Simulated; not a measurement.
The calculation used DFT PBE, scalar-relativistic, plane waves, PAW. All cells share a 420 eV cutoff and Γ-centred k meshes spaced at most about 0.3 Å⁻¹ (about 0.25 or finer for metals, 2π included). No spin polarisation in the final relaxations.

Temperature and zero-point effects are left out.

Two relaxed structures of P:

A.

```
CELL_PARAMETERS angstrom
-7.51671 7.51671 2.17561
7.51671 -7.51671 2.17561
7.51671 7.51671 -2.17561
ATOMIC_POSITIONS crystal
P 0.99209 0.09274 0.89935
P 0.84274 0.44339 0.60065
P 0.84274 0.24209 0.39935
P 0.75791 0.15726 0.60065
P 0.55661 0.15726 0.39935
P 0.19339 0.09274 0.10065
P 0.90726 0.80661 0.89935
P 0.90726 0.00791 0.10065
P 0.50000 0.50000 0.00000
P 0.25000 0.75000 0.50000
```

B.

```
CELL_PARAMETERS angstrom
3.46680 0.00000 0.00000
-1.73340 3.00233 0.00000
0.00000 0.00000 5.10840
ATOMIC_POSITIONS crystal
P 0.33333 0.66667 0.00000
P 0.00000 0.00000 0.29151
P 0.00000 0.00000 0.70849
```

**Question.** Which is lower in energy, and by how much?

**Answer.** A is lower, by 63 meV/atom. A has space group I4_1/amd (No. 141), 49.2 Å³/atom and no gap on its mesh; B has space group P-6m2 (No. 187), 17.7 Å³/atom and no gap. Counting all near atoms (those within 1.25 times the shortest such distance or 1.15 times the sum of covalent radii; a plus sign parts nearer from farther groups; a slash parts the counts of unlike sites), A has P 3/4 and B has P 1+3/6. Both come from invented guesses. A third cell relaxed alike, in R-3m, lies 0.38 eV/atom below the lower of the two. The part of the Crystallography Open Database at hand lists P in space groups No. 2, 13, 64, 123; no cell shown has one of them.

Weakly bound directions are ill-defined at this level, which has no dispersion term (I4_1/amd), and this can change margins and order among such cells. Cells relaxed within their symmetry can be saddle points.

Run times: 3 of the runs behind this (PBE cell relaxation; inputs of 2 to 10 atoms) took 52 s to 3.6 min of wall time each, on one thread of Arm Neoverse V1 or Arm Neoverse V2. Launch command: `dft run input.yaml --threads 1 --pin off --max-ram 2560MiB --backend cpu --events-out ev --progress --plain --runs-dir out`. The hosts were shared, so the times are rough. The program was a development build.
